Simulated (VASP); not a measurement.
Runs of VASP 6.6.1 on ZnS. The cell holds a slab with vacuum, 2 atoms: a = 3.852 Å, b = 3.852 Å, c = 28.000 Å, α = 90.00°, β = 90.00°, γ = 120.00°. The cell was built by a generator and needn't be a form met in nature.

```tsv
task	cell	k mesh	smearing	gap on the mesh (eV)
single point	strain along x +0.020, atoms relaxed	9 × 9 × 1	gaussian 0.02 eV	(a)
relaxation of the atoms	atoms relaxed from: strain along x -0.020, atoms relaxed	9 × 9 × 1	gaussian 0.02 eV	2.63
single point	as given	6 × 6 × 1	gaussian 0.1 eV	2.52
single point	strain along x -0.020, atoms relaxed	9 × 9 × 1	gaussian 0.02 eV	2.63
```

Alike in all rows: level PBE+D3(BJ); potentials or basis VASP PAW PBE potentials, release 64 (Zn, S); no spin polarisation; cutoff (eV) 520.

Problem. Estimate the missing entries.

Solution. (a) 2.42.

Timing: 4 timed runs behind this (inputs of 2 atoms) took 88 s to 4.3 min of wall time each, on one MPI rank of Intel Xeon 6975P-C (Granite Rapids). The hosts were shared with other jobs, which can slow a run.
